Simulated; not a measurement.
The cell below belongs to a search over invented structures; it isn't taken from experiment.

Input and command of a plane-wave DFT calculation:

```yaml
crystal:
  lattice:
    - [3.15861659, 0.0, 0.0]
    - [-1.5793083, 2.73544221, 0.0]
    - [0.0, 0.0, 11.72963273]
  atoms:
    - { symbol: Hf, position: [0.33333333, 0.66666667, 0.35267281] }
    - { symbol: Hf, position: [0.0, 0.0, 0.62909267] }
    - { symbol: Hf, position: [0.66666667, 0.33333333, 0.90551252] }
    - { symbol: B, position: [0.0, 0.0, 0.1240448] }
    - { symbol: O, position: [0.0, 0.0, 0.0] }
    - { symbol: O, position: [0.33333333, 0.66666667, 0.17074043] }
    - { symbol: O, position: [0.0, 0.0, 0.44716029] }
    - { symbol: O, position: [0.66666667, 0.33333333, 0.72358014] }
basis:
  ecutwfc: 420
kpoints:
  mp_grid: { grid: [6, 6, 2] }
hamiltonian:
  xc: pbe
scf:
  occupations: { method: gaussian, width: 0.1 }
  lower_state_search: "off"
output:
  forces: true
  stress: true
  eigenvalues: true
relax:
  adjacent_minimum: "off"
  f_tol: 0.04
  max_steps: 70
  cell: { stress_tol: 0.4 }
```

```bash
dft run input.yaml --threads 1 --pin off --max-ram 2560MiB --backend cpu --events-out ev --progress --plain --runs-dir out
```

Processor: Intel(R) Xeon(R) Processor @ 2.70GHz, 1 thread, on a host shared with other jobs.

Task: How long does it run, and how much memory does it take?

Result: About 99 s, peak memory 0.42 GiB. It solves 63 bands at 14 k points (after reduction by symmetry) with about 1923 plane waves (on the last cell), in 83 SCF iterations over 8 ionic steps.
